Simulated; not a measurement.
System: H$_{2}$Os (cadmium iodide prototype, strained and with displaced atoms), 3 atoms in the cell.

All numbers below come from PBE, plane waves, PAW datasets (generated soft set 1) (development build).

Cutoff 420 eV; k-mesh 3×3×2 shifted by (0, 0, 0.5) steps; Fermi–Dirac smearing of 0.15 eV; no spin polarisation; no spin–orbit coupling.

```xyz
3
Lattice="2.7950 -0.0589 0.0268 -1.4485 2.5426 0.0358 0.0438 0.0927 4.4426" Properties=species:S:1:pos:R:3 pbc="T T T"
Os    1.3990    0.2882    1.2494
H     1.3412    1.9866    2.4259
H     2.7177    1.2117    4.6242
```

Task: Would the cell expand or shrink if it were free to relax?

Result: The pressure is -16.34 GPa, so at these settings the cell is stretched and would shrink.

Task: Which atom feels the largest force? Give all forces.

Result: H2, 1.021 eV/Å.

| atom | Fx (eV/Å) | Fy (eV/Å) | Fz (eV/Å) |
| --- | --- | --- | --- |
| Os1 | 0.032 | -0.051 | 0.303 |
| H2 | -0.126 | 0.003 | -1.013 |
| H3 | 0.093 | 0.048 | 0.711 |

The stress includes the program's correction for the finite plane-wave basis.

The k-mesh is coarse, so these values belong to this mesh and can lie far from the converged ones. The elements were drawn onto a prototype; most such cells aren't known phases.
